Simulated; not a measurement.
# GeSe: levels at named points

Aim: the band edges of GeSe at several levels of theory, all at one geometry, and what each level costs.

Method: DFT PBE+D3(BJ), scalar-relativistic, plane waves, PAW.

That is the level of the relaxation; later steps name their own.

## (1) The system as given

Symmetry: Pnma, No. 62, orthorhombic system. The conventional cell has a = 10.801 Å, b = 3.963 Å, c = 4.218 Å, α = 90.00°, β = 90.00°, γ = 90.00°. Around Ge (site symmetry m) lie 3 Se at 2.55 to 2.68 Å. Se (site symmetry m) is surrounded by 3 Ge at 2.55 to 2.68 Å.

As a file:

```cif
data_structure
_symmetry_space_group_name_H-M 'Pnma'
_symmetry_Int_Tables_number 62
_cell_length_a 10.8006
_cell_length_b 3.9627
_cell_length_c 4.2181
_cell_angle_alpha 90.000
_cell_angle_beta 90.000
_cell_angle_gamma 90.000
_cell_volume 180.53
loop_
_atom_site_label
_atom_site_type_symbol
_atom_site_symmetry_multiplicity
_atom_site_Wyckoff_symbol
_atom_site_fract_x
_atom_site_fract_y
_atom_site_fract_z
_atom_site_occupancy
Ge1 Ge 4 c 0.12300 0.25000 0.09100 1
Se1 Se 4 c 0.35700 0.25000 0.01600 1
```

## (2) Probe: one point at the start

Contents of input.yaml:

```yaml
crystal:
  lattice:
    - [10.80058837, 0.0, 0.0]
    - [0.0, 3.96273777, 0.0]
    - [0.0, 0.0, 4.21809318]
  atoms:
    - { symbol: Ge, position: [0.123, 0.25, 0.091] }
    - { symbol: Ge, position: [0.377, 0.75, 0.591] }
    - { symbol: Ge, position: [0.623, 0.25, 0.409] }
    - { symbol: Ge, position: [0.877, 0.75, 0.909] }
    - { symbol: Se, position: [0.357, 0.25, 0.016] }
    - { symbol: Se, position: [0.143, 0.75, 0.516] }
    - { symbol: Se, position: [0.857, 0.25, 0.484] }
    - { symbol: Se, position: [0.643, 0.75, 0.984] }
basis:
  ecutwfc: 420
kpoints:
  mp_grid: { grid: [2, 4, 4] }
hamiltonian:
  xc: pbe
  dispersion: d3bj
scf:
  occupations: { method: gaussian, width: 0.1 }
output:
  forces: true
  stress: true
  eigenvalues: true
```

Started as:

```console
$ dft run input.yaml --threads 4 --pin off --max-ram 10240MiB --backend cpu --events-out ev --progress --plain --runs-dir out
```

What it wrote, shortened:

```text
[...]
SCF converged after 6 iterations
Free energy (F): -39060.781610 eV
[...]
E sigma→0 (E₀):  -39060.781610 eV
Fermi energy:    8.944536 eV
[...]
--- Forces (eV/Å), atoms counted from 1 ---
  atom   1  Ge     0.16035857     0.00000000     0.30700027
  atom   2  Ge    -0.16035857     0.00000000     0.30700027
  atom   3  Ge     0.16035857     0.00000000    -0.30700027
  atom   4  Ge    -0.16035857     0.00000000    -0.30700027
  atom   5  Se     0.01801243    -0.00000000    -0.36150870
  atom   6  Se    -0.01801243    -0.00000000    -0.36150870
  atom   7  Se     0.01801243     0.00000000     0.36150870
  atom   8  Se    -0.01801243     0.00000000     0.36150870
[...]
--- Stress (GPa, compression-positive) ---
        3.091054       0.000000       0.000000
        0.000000       1.186897      -0.000000
        0.000000      -0.000000       1.072096
  P = ⅓ Tr σ = 1.7833 GPa (17.833 kbar)
--- Band table (eV; the first three rows and the last of 18) ---
[...]
```

It took 1.6 s on 4 threads of AMD EPYC 9R45 (Zen 5), shared host; peak memory 0.72 GiB.

The probe gives pressure 1.8 GPa, largest force 0.36 eV/Å, gap on this mesh 0.93 eV. By this gap the next run takes a mesh of 4×8×6 and a smearing of 0.02 eV.

## (3) Full relaxation

Edit input.yaml of step 2 so:

```diff
@@ -17,3 +17,3 @@
 kpoints:
-  mp_grid: { grid: [2, 4, 4] }
+  mp_grid: { grid: [4, 8, 6] }
 hamiltonian:
@@ -22,3 +22,3 @@
 scf:
-  occupations: { method: gaussian, width: 0.1 }
+  occupations: { method: gaussian, width: 0.02 }
 output:
@@ -27 +27,10 @@
   eigenvalues: true
+  write_density: true
+  write_potential: true
+  elf: true
+  volumetric_format: npy
+relax:
+  adjacent_minimum: "off"
+  f_tol: 0.005
+  max_steps: 80
+  cell: { stress_tol: 0.05 }
```

Started as:

```console
$ dft run input.yaml --threads 4 --pin off --max-ram 10240MiB --backend cpu --events-out ev --progress --plain --runs-dir out
```

What it wrote:

```text
Warning: RAYON_NUM_THREADS=4 ignored (pool sized by the plan → 4); use --threads N
Engine: dft, x86_64-unknown-linux-gnu
Pseudopotentials: kind: paw
Pseudopotential: Ge, paw, valence charge 14, recommended cutoff 420 eV (normal), Ge.paw
Pseudopotential: Se, paw, valence charge 16, recommended cutoff 420 eV (normal), Se.paw
Functional definition: PBE
  parameter kappa = 0.804
  parameter beta = 0.06672455060314922
  exchange = pbe_x(kappa = kappa, mu = beta*pi^2/3)
  correlation = pbe_c(beta = beta)
Crystal: 8 atoms, lattice volume = 180.534 Å³
Basis set: ecut = 420 eV, 3535 PW (Γ), exchange–correlation on 150×54×60 points (8 copies of the dense FFT grid, shifted against one another)
Bands: 72, of which v1, the nominal top of the filled ones, is band 60 counted from 1 (59 counted from 0)
Symmetry: 8 space group operations
Space group: Pnma (ITA 62), of the structure as read, at distance tolerance 5.7e-5 Å
k-points: 60 of 192
Non-local potential: Ge, projectors of the file, l = 0: 2, l = 1: 2, l = 2: 3, l = 3: 1
Non-local potential: Se, projectors of the file, l = 0: 2, l = 1: 2, l = 2: 3, l = 3: 1
PAW form: soft (Blöchl's): semilocal exchange-correlation on the pseudo side does not see the compensation charge
PAW one-centre angular grid: Ge, 590 points (default); XC on 64 Gauss nodes
PAW one-centre angular grid: Se, 590 points (default); XC on 64 Gauss nodes
Initial density: superposition of atomic densities (neutral atoms: chi_scale 0, normalization atom), corrected by the library's trained network
Initial wavefunctions: pseudopotential atomic-orbital guess
Functional: x = pbe(κ = 0.804, μ = 0.2195149727645171), c = pbe(β = 0.06672455060314922)
SCF iter   1: F=—  HF=-39060.751638 eV  |F-HF|=—  |Δ(HF+E_count)|=         —  Δρ=1.42e-3  dr2=4.41e-3  ethr=1.77e-3  ⟨swp⟩=6.2  Hψ=14825  notcnv=0  defer=2
preconditioner: auto → Resta (q_TF=auto, 2.549 Å⁻¹)  ε∞=2.8  [insulator: Δε(μ)=0.503 eV  Ē_g=18.644 eV  σ=0.020 eV  W_gap=1.00  n_scr=56 (ndim 8)  ℏωp=24.7 eV  f_vac=0.001  D(μ)=0.00/eV (n_scr^D=0)  ε∞_Penn≈2.8]
SCF iter   2: F=—  HF=-39060.749663 eV  |F-HF|=—  |Δ(HF+E_count)|=   1.97e-3  Δρ=7.24e-4  dr2=9.36e-4  ethr=3.67e-6  ⟨swp⟩=2.0  Hψ=8927  notcnv=0  defer=296
SCF iter   3: F=—  HF=-39060.750070 eV  |F-HF|=—  |Δ(HF+E_count)|=   4.07e-4  Δρ=2.12e-4  dr2=8.14e-5  ethr=7.80e-7  ⟨swp⟩=2.0  Hψ=7583  notcnv=0  defer=296
SCF iter   4: F=—  HF=-39060.750096 eV  |F-HF|=—  |Δ(HF+E_count)|=   2.65e-5  Δρ=8.52e-5  dr2=1.31e-5  ethr=6.78e-8  ⟨swp⟩=2.0  Hψ=7583  notcnv=0  defer=296
SCF iter   5: F=—  HF=-39060.750105 eV  |F-HF|=—  |Δ(HF+E_count)|=   8.41e-6  Δρ=1.59e-5  dr2=4.79e-7  ethr=1.09e-8  ⟨swp⟩=2.0  Hψ=7583  notcnv=0  defer=296
SCF iter   6: F=-39060.750105 eV  HF=-39060.750105 eV  |F-HF|=1.46e-8  |Δ(HF+E_count)|=   1.13e-7  Δρ=4.33e-6  dr2=4.33e-8  ethr=8.33e-11  ⟨swp⟩=11.7  Hψ=37459  notcnv=0
WARN: dispersion: an atom stands within reach of a switch of its C6 between two reference coordination numbers of its element: through that C6 alone, e_disp changes by 0.025 eV or more while the distances to its neighbours run over a stretch of 0.05 Å that contains this geometry (sites counted from 0 in the run's list of atoms or, in a supercell that it derives, in that cell's: here a list of 8) — site 0 (Ge): coordination number 3.469 (about 3.18 to 3.76 with every neighbour 0.05 Å farther or nearer), switch near 3.408 between the references 3.897 (weight 0.62) and 2.919 (weight 0.38), e_disp changing by some 0.04 eV; site 1 (Ge): coordination number 3.469 (about 3.18 to 3.76 with every neighbour 0.05 Å farther or nearer), switch near 3.408 between the references 3.897 (weight 0.62) and 2.919 (weight 0.38), e_disp changing by some 0.04 eV; site 2 (Ge): coordination number 3.469 (about 3.18 to 3.76 with every neighbour 0.05 Å farther or nearer), switch near 3.408 between the references 3.897 (weight 0.62) and 2.919 (weight 0.38), e_disp changing by some 0.04 eV; site 3 (Ge): coordination number 3.469 (about 3.18 to 3.76 with every neighbour 0.05 Å farther or nearer), switch near 3.408 between the references 3.897 (weight 0.62) and 2.919 (weight 0.38), e_disp changing by some 0.04 eV; some 0.17 eV in sum. This is how the published method behaves, and the energy and the forces stay consistent. Where you compare this geometry's total energy with another's, compare their components.e_disp too, and, where the geometries are yours to choose, keep both on one side of the switch, which a site's coordination number tells: a relaxation that ends in reach of it can search the other side under relax.adjacent_minimum: search, except where no move that the cell, the constraints and the symmetry allow carries the atom there
SCF 1 converged in 6 iterations: F = -39060.750105 eV  dr2 = 4.33e-8
relax step   1: F+E_penalty+E_count = -39060.75010490 eV  Δ(F+E_penalty+E_count) = +0.000e0 eV  max|allowed force component| = 3.216e-1 eV/Å  Δτ_max = 0.0000 Å  P = +1.819 GPa  Ω = 180.534 Å³  (6 SCF iters, dr2 threshold 1.00e-7 eV, accepted)
[... from here on, the SCF cycles and remarks between the steps are left out ...]
relax step   2: F+E_penalty+E_count = -39060.74687433 eV  Δ(F+E_penalty+E_count) = +3.231e-3 eV  max|allowed force component| = 4.247e-2 eV/Å  Δτ_max = 0.1185 Å  P = -2.647 GPa  Ω = 200.495 Å³  energy of the carried Pulay correction = -2.279e-3 eV  (7 SCF iters, dr2 threshold 8.00e-7 eV, rejected (line search))
relax step   3: F+E_penalty+E_count = -39060.87130458 eV  Δ(F+E_penalty+E_count) = -1.212e-1 eV  max|allowed force component| = 1.196e-1 eV/Å  Δτ_max = 0.0602 Å  P = -0.736 GPa  Ω = 189.430 Å³  energy of the carried Pulay correction = -1.046e-3 eV  (10 SCF iters, accepted)
relax step   4: F+E_penalty+E_count = -39060.88450798 eV  Δ(F+E_penalty+E_count) = -1.320e-2 eV  max|allowed force component| = 8.168e-2 eV/Å  Δτ_max = 0.0618 Å  P = +0.581 GPa  Ω = 187.571 Å³  energy of the carried Pulay correction = -8.316e-4 eV  (6 SCF iters, dr2 threshold 8.00e-7 eV, accepted)
relax step   5: F+E_penalty+E_count = -39060.89290780 eV  Δ(F+E_penalty+E_count) = -8.400e-3 eV  max|allowed force component| = 5.014e-2 eV/Å  Δτ_max = 0.0298 Å  P = -0.062 GPa  Ω = 188.066 Å³  energy of the carried Pulay correction = -8.889e-4 eV  (6 SCF iters, dr2 threshold 8.00e-7 eV, accepted)
relax step   6: F+E_penalty+E_count = -39060.90313352 eV  Δ(F+E_penalty+E_count) = -1.023e-2 eV  max|allowed force component| = 3.923e-2 eV/Å  Δτ_max = 0.0400 Å  P = -0.069 GPa  Ω = 188.192 Å³  energy of the carried Pulay correction = -9.034e-4 eV  (6 SCF iters, dr2 threshold 5.19e-7 eV, accepted)
relax step   7: F+E_penalty+E_count = -39060.90747409 eV  Δ(F+E_penalty+E_count) = -4.341e-3 eV  max|allowed force component| = 1.146e-2 eV/Å  Δτ_max = 0.0296 Å  P = +0.030 GPa  Ω = 187.934 Å³  energy of the carried Pulay correction = -8.736e-4 eV  (7 SCF iters, dr2 threshold 1.69e-7 eV, accepted)
relax step   8: F+E_penalty+E_count = -39060.90797766 eV  Δ(F+E_penalty+E_count) = -5.036e-4 eV  max|allowed force component| = 6.093e-3 eV/Å  Δτ_max = 0.0106 Å  P = +0.001 GPa  Ω = 188.088 Å³  energy of the carried Pulay correction = -8.914e-4 eV  (6 SCF iters, dr2 threshold 2.29e-8 eV, accepted)
relax step   9: F+E_penalty+E_count = -39060.90800579 eV  Δ(F+E_penalty+E_count) = -2.814e-5 eV  max|allowed force component| = 7.421e-4 eV/Å  Δτ_max = 0.0031 Å  P = -0.012 GPa  Ω = 188.170 Å³  energy of the carried Pulay correction = -9.009e-4 eV  (6 SCF iters, dr2 threshold 2.32e-9 eV, accepted)
relax step  10: F+E_penalty+E_count = -39060.90917285 eV  Δ(F+E_penalty+E_count) = -1.167e-3 eV  max|allowed force component| = 8.345e-4 eV/Å  Δτ_max = 0.0000 Å  P = -0.005 GPa  Ω = 188.170 Å³  stress off target by 1.42e-2 GPa  SCF on the basis re-selected at this cell (its energy is not comparable with the rows above)  (8 SCF iters)
basis re-selected at this cell: Δ(F+E_penalty+E_count) = -1.167e-3 eV, ΔP = +0.006 GPa vs the last step (what re-selecting the basis moved, of the pressure what is left beyond the Pulay correction that the steps carried, after the strain that the cell walked since its last selection, with what the two solves' SCF thresholds leave and, on support functions, any second-order correction that the steps lacked; it is no measure of the basis error at this ecutwfc). This SCF's stress stands 1.42e-2 GPa from its target on what of the cell is left free (relax.cell.stress_tol is 5.00e-2 GPa) and its largest allowed force component is 8.35e-4 eV/Å (relax.f_tol is 5.00e-3 eV/Å): within both
dispersion: the relaxed geometry stands within reach of a switch of an atom's C6, across which e_disp changes (each atom's share, over what another start of this relaxation can change, counted as every distance, since the cell relaxes too: site 0 (Ge), some 0.03 eV, crossed with nearer neighbours; site 1 (Ge), some 0.03 eV, crossed with nearer neighbours; site 2 (Ge), some 0.03 eV, crossed with nearer neighbours; site 3 (Ge), some 0.03 eV, crossed with nearer neighbours; some 0.12 eV in sum): a start on the other side of the switch can end at another minimum, lower or higher, and the walk did not compare the two: the search finds no start: the shortest move that carries the atoms past their switches is longer than one may be, or their switch too gentle for it, or the run's symmetry leaves no such move, or it raises the dispersion energy and nothing straight past it gives that back (hamiltonian.dispersion, Limitations)
SCF converged after 8 iterations
Free energy (F): -39060.909173 eV
Harris-Foulkes:  -39060.909173 eV  (|F-HF|=1.46e-11)
Internal energy: -39060.909173 eV  (E = F + TS)
E sigma→0 (E₀):  -39060.909173 eV
Fermi energy:    8.673972 eV
--- Per-component energies (eV) ---
  E_band       = -2113.601544
  E_kinetic    = 909.918188
  E_local      = -18936.978779  (includes V_loc(G=0)·N_el)
  E_nonlocal   = -725.860637
  E_hartree    = 8813.715504
  E_xc         = -717.358557
  E_vxc        = -647.868989  (∫ρ·V_xc dr)
  E_paw        = -15705.289421  (= ΣΔE_a)
  E_vpaw       = -340.241062  (= ΣTr[D̂ρ^β])
  E_aug_tail   = -0.001242  (compensation charges beyond the density's cutoff)
  E_ewald      = -12696.189843
  E_disp       = -2.864385  (pairwise vdW)
  E_smearing   = -0.000000  (= −TS)
  E_closure    = 0.000000  (closes the sum)
  Σ components = -39060.909173   (vs F -39060.909173, Δ=0.00e0)
--- Forces (eV/Å), atoms counted from 1 ---
  atom   1  Ge     0.00083453     0.00000000     0.00027136
  atom   2  Ge    -0.00083453     0.00000000     0.00027136
  atom   3  Ge     0.00083453     0.00000000    -0.00027136
  atom   4  Ge    -0.00083453     0.00000000    -0.00027136
  atom   5  Se    -0.00050027     0.00000000    -0.00025476
  atom   6  Se     0.00050027     0.00000000    -0.00025476
  atom   7  Se    -0.00050027     0.00000000     0.00025476
  atom   8  Se     0.00050027     0.00000000     0.00025476
  max |Σ_I F_I| component: 0.00e0 eV/Å
--- Stress (GPa, compression-positive) ---
       -0.007967       0.000000      -0.000000
        0.000000      -0.014214      -0.000000
       -0.000000      -0.000000       0.006251
  P = ⅓ Tr σ = -0.0053 GPa (-0.053 kbar)
--- Band table (eV; the first three rows and the last of 60) ---
  k-point 0: bands = ["-39.2580", "-39.2579", "-39.2579", "-39.2578", "-39.2569", "-39.2568", "-39.2566", "-39.2565", "-39.2231", "-39.2229", "-39.2228", "-39.2226", "-39.2204", "-39.2202", "-39.2201", "-39.2200", "-39.2093", "-39.2092", "-39.2089", "-39.2088", "-16.2646", "-16.2628", "-16.2613", "-16.2603", "-16.2602", "-16.2599", "-16.2593", "-16.2589", "-16.2351", "-16.2349", "-16.2297", "-16.2293", "-16.2292", "-16.2267", "-16.2176", "-16.2150", "-16.2132", "-16.2129", "-16.2103", "-16.2101", "-6.0496", "-5.6716", "-4.7497", "-4.1683", "0.3181", "0.9180", "2.4552", "2.7514", "3.0179", "4.6295", "4.8356", "4.8988", "4.9988", "5.4524", "6.2357", "6.4818", "6.9166", "7.2305", "7.4734", "8.1016", "9.0372", "10.9663", "10.9942", "11.0136", "11.3291", "11.6589", "11.8327", "12.4857", "13.2124", "13.5015", "13.8839", "14.1249"]
[... 3 lines left out ...]
--- Relaxed structure (9 steps of the walk, 8 accepted, 1 SCFs on fresh bases) ---
  F+E_penalty+E_count = -39060.90917285 eV   max|allowed force component| = 8.345e-4 eV/Å   (the final SCF, on the basis selected at the relaxed cell)
  cell:  # Å, volume = 188.1697 Å³
    - [10.962217357047622, -3.6804556957567174e-33, -1.8402278478783587e-33]
    - [-1.3503598412191662e-33, 3.878574187431634, 6.1532636214507034e-18]
    - [-7.186879333668916e-34, 6.5497746312856104e-18, 4.425670441719893]
  atoms:
    - { symbol: Ge, position: [0.12329702631833894, 0.25, 0.1138629736893603] }
    - { symbol: Ge, position: [0.376702973681661, 0.75, 0.6138629736893604] }
    - { symbol: Ge, position: [0.6232970263183389, 0.25, 0.3861370263106397] }
    - { symbol: Ge, position: [0.8767029736816612, 0.75, 0.8861370263106397] }
    - { symbol: Se, position: [0.354700664670969, 0.25, 0.0021652034002281016] }
    - { symbol: Se, position: [0.14529933532903094, 0.75, 0.5021652034002281] }
    - { symbol: Se, position: [0.8547006646709688, 0.25, 0.4978347965997721] }
    - { symbol: Se, position: [0.6452993353290309, 0.75, 0.9978347965997723] }
```

Run time: 66 s. Hardware: 4 threads of AMD EPYC 9R45 (Zen 5), shared host; peak memory 1 GiB.

Relaxation path:

```csv
step,E - E(step 1) (eV/cell),largest force component (eV/Å),pressure (GPa),volume (Å³)
1,0.0000,0.3216,1.82,180.53
2,0.0032,0.0425,-2.65,200.49
3,-0.1212,0.1196,-0.74,189.43
4,-0.1344,0.0817,0.58,187.57
5,-0.1428,0.0501,-0.06,188.07
6,-0.1530,0.0392,-0.07,188.19
7,-0.1574,0.0115,0.03,187.93
8,-0.1579,0.0061,0.00,188.09
9,-0.1579,0.0007,-0.01,188.17
10,-0.1591,0.0008,-0.01,188.17
```

Step 1 is the start. Step 10 repeats the geometry before it on a plane-wave basis chosen anew for that cell, so its energy need not be comparable with the rows above. Step 2 was tried and not accepted.

|  | before | after | change |
| --- | --- | --- | --- |
| a (Å) | 10.801 | 10.962 | +1.5 % |
| b (Å) | 3.963 | 3.879 | -2.1 % |
| c (Å) | 4.218 | 4.426 | +4.9 % |
| volume (Å³/atom) | 22.57 | 23.52 | +4.2 % |
| shortest distance (Å) | 2.547 | 2.584 | +1.5 % |
| space group (0.01 Å) | Pnma | Pnma | same |

The run keeps the 8 symmetry operations of the start, so it could not have lowered the symmetry.

Density in a lattice plane of the grid's cell (edges 10.96 and 4.43 Å, at 0.250 of the third edge), which holds Ge and Se.

Values in e/Å³, 6 rows by 12 columns:
```
 0.05  0.16  0.14  0.20  1.16  0.50  0.05  0.04  0.04  0.05  0.14  0.10
 0.05  0.04  0.04  0.05  0.14  0.10  0.05  0.16  0.14  0.20  1.18  0.50
 0.08  0.06  0.07  0.03  0.04  0.04  0.12  1.68  1.47  0.49 25.71  2.17
 0.10  0.27  0.25  0.08  0.13  0.08  0.13  5.16  4.60  0.33  1.31  0.57
 0.15  5.60  3.92  0.31  1.30  0.57  0.09  0.26  0.26  0.08  0.11  0.09
 0.11  1.58  1.28  0.49 27.10  2.06  0.09  0.07  0.07  0.03  0.04  0.04
```
Columns run along the first of these edges and rows up along the second, over one cell in 12 and 6 even steps from the bottom left corner. Atoms in the plane (fractional): Ge at (0.12, 0.11), Ge at (0.62, 0.39), Se at (0.35, 0.00), Se at (0.85, 0.50).

ELF in the same plane.

Values, 6 rows by 12 columns:
```
0.08 0.63 0.36 0.50 0.73 0.71 0.09 0.04 0.04 0.07 0.39 0.20
0.08 0.04 0.04 0.07 0.39 0.20 0.09 0.63 0.35 0.49 0.73 0.70
0.23 0.07 0.10 0.03 0.04 0.04 0.52 0.42 0.33 0.74 0.22 0.77
0.12 0.32 0.26 0.13 0.43 0.28 0.38 0.17 0.15 0.59 0.79 0.84
0.39 0.17 0.14 0.59 0.79 0.85 0.14 0.31 0.26 0.13 0.44 0.28
0.55 0.42 0.33 0.74 0.22 0.78 0.26 0.07 0.10 0.03 0.04 0.04
```
Columns run along the first of these edges and rows up along the second, over one cell in 12 and 6 even steps from the bottom left corner. Atoms in the plane (fractional): Ge at (0.12, 0.11), Ge at (0.62, 0.39), Se at (0.35, 0.00), Se at (0.85, 0.50).

Both are smooth fields of the valence electrons: close to the nuclei they are not physical.

Outside the cores ELF peaks at 0.86 beside Se, off the lines to its neighbours, 0.9 Å from Se; 0.81 in the shell around Se, 0.8 Å from Se; 0.74 beside Ge, off the lines to its neighbours, 1.3 Å from Ge.

## (4) Band edges over the whole zone

Contents of input.yaml:

```yaml
crystal:
  lattice:
    - [10.962217357, 0.0, 0.0]
    - [0.0, 3.8785741874, 0.0]
    - [0.0, 0.0, 4.4256704417]
  atoms:
    - { symbol: Ge, position: [0.1232970263, 0.25, 0.1138629737] }
    - { symbol: Ge, position: [0.3767029737, 0.75, 0.6138629737] }
    - { symbol: Ge, position: [0.6232970263, 0.25, 0.3861370263] }
    - { symbol: Ge, position: [0.8767029737, 0.75, 0.8861370263] }
    - { symbol: Se, position: [0.3547006647, 0.25, 0.0021652034] }
    - { symbol: Se, position: [0.1452993353, 0.75, 0.5021652034] }
    - { symbol: Se, position: [0.8547006647, 0.25, 0.4978347966] }
    - { symbol: Se, position: [0.6452993353, 0.75, 0.9978347966] }
basis:
  ecutwfc: 420
kpoints:
  mp_grid: { grid: [4, 8, 6] }
  band_path: { path: [VBM, CBM], npoints: 2 }
hamiltonian:
  xc: pbe
  dispersion: d3bj
scf:
  occupations: { method: gaussian, width: 0.02 }
output:
  forces: true
  stress: true
  eigenvalues: true
```

Started as:

```console
$ dft run input.yaml --threads 4 --pin off --max-ram 10240MiB --backend cpu --events-out ev --progress --plain --runs-dir out
```

What it wrote, shortened:

```text
Warning: RAYON_NUM_THREADS=4 ignored (pool sized by the plan → 4); use --threads N
[...]
Pseudopotentials: kind: paw
Pseudopotential: Ge, paw, valence charge 14, recommended cutoff 420 eV (normal), Ge.paw
Pseudopotential: Se, paw, valence charge 16, recommended cutoff 420 eV (normal), Se.paw
Functional definition: PBE
[...]
Crystal: 8 atoms, lattice volume = 188.170 Å³
Basis set: ecut = 420 eV, 3699 PW (Γ), exchange–correlation on 150×54×60 points (8 copies of the dense FFT grid, shifted against one another)
[...]
WARN: dispersion: an atom stands within reach of a switch of its C6 between two reference coordination numbers of its element: through that C6 alone, e_disp changes by 0.025 eV or more while the distances to its neighbours run over a stretch of 0.05 Å that contains this geometry (sites [...]
  atom   2  Ge    -0.00084500     0.00000000     0.00027824
  atom   3  Ge     0.00084500     0.00000000    -0.00027824
  atom   4  Ge    -0.00084500     0.00000000    -0.00027824
  atom   5  Se    -0.00051104     0.00000000    -0.00025761
  atom   6  Se     0.00051104     0.00000000    -0.00025761
  atom   7  Se    -0.00051104     0.00000000     0.00025761
  atom   8  Se     0.00051104     0.00000000     0.00025761
[...]
--- Stress (GPa, compression-positive) ---
       -0.007969       0.000000       0.000000
        0.000000      -0.014233       0.000000
        0.000000       0.000000       0.006244
  P = ⅓ Tr σ = -0.0053 GPa (-0.053 kbar)
--- Band table (eV; the first three rows and the last of 60) ---
[...]
```

Run time: 21 s. Hardware: 4 threads of AMD EPYC 9R45 (Zen 5), shared host; peak memory 1 GiB.

(Part 1 of 3 ends here.)
